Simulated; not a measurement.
# CdSe (zincblende type): a single-point run

Aim: a sound single-point run of CdSe (zincblende type). The structure is shown as the input types it.

Method: DFT, r2SCAN, all-electron LAPW, scalar-relativistic.

## (1) The starting structure

It takes space group F-43m (No. 216, cubic). Conventional cell: a = 9.497 Å, b = 9.497 Å, c = 9.497 Å, α = 90.00°, β = 90.00°, γ = 90.00°. Cd (site symmetry -43m) has 4 Se at 4.11 Å in its first shell of neighbours. Around Se (site symmetry -43m) lie 4 Cd at 4.11 Å.

Coordinates:

```cif
data_structure
_symmetry_space_group_name_H-M 'P 1'
_symmetry_Int_Tables_number 1
_cell_length_a 6.7154
_cell_length_b 6.7154
_cell_length_c 6.7154
_cell_angle_alpha 60.000
_cell_angle_beta 60.000
_cell_angle_gamma 60.000
_cell_volume 214.14
loop_
_atom_site_label
_atom_site_type_symbol
_atom_site_fract_x
_atom_site_fract_y
_atom_site_fract_z
_atom_site_occupancy
Cd1 Cd 0.00000 0.00000 0.00000 1
Se1 Se 0.25000 0.25000 0.25000 1
```

## (2) Running it

input.yaml reads:

```yaml
crystal:
  lattice:
    - [0.0, 4.74852218, 4.74852218]
    - [4.74852218, 0.0, 4.74852218]
    - [4.74852218, 4.74852218, 0.0]
  atoms:
    - { symbol: Cd, position: [0.0, 0.0, 0.0] }
    - { symbol: Se, position: [0.25, 0.25, 0.25] }
kpoints:
  mp_grid: { grid: [11, 11, 11] }
  band_path:
    path:
      - [0.0, 0.0, 0.0]
      - [-0.5, -0.5, 0.0]
      - [-0.375, -0.375, 0.25]
      - [-0.375, 0.0, 0.375]
      - [0.0, 0.0, 0.0]
      - [0.0, 0.0, 0.5]
      - [-0.5, -0.25, 0.25]
      - [-0.5, -0.5, 0.0]
    npoints: 8
scf:
  occupations: { method: fermi_dirac, width: 0.05 }
  max_iter: 75
hamiltonian:
  xc: r2scan
  pseudopotentials: { kind: all_electron, lapw: { basis_error: 0.001 } }
output:
  forces: true
  stress: true
  eigenvalues: true
  populations: true
```

Started as:

```bash
$ dft run input.yaml --threads 1 --pin off --max-ram 2048MiB --backend cpu --events-out ev --progress --plain --runs-dir out
```

What happens when this is run?

The run converged and reported no error. Convergence says nothing about whether the input makes sense.

The geometry is stretched towards separate atoms, where one determinant is a poor description. The shortest distance in the input is 4.11 Å, between atoms 1 (Cd) and 2 (Se).

What to do: start from sensible bond lengths.

Of two timed runs behind this (inputs of 2 atoms), the shorter needed 34 s of wall time and the longer 40 s, on one thread of Arm Neoverse V2. The hosts were shared with other jobs. The program was a development build.
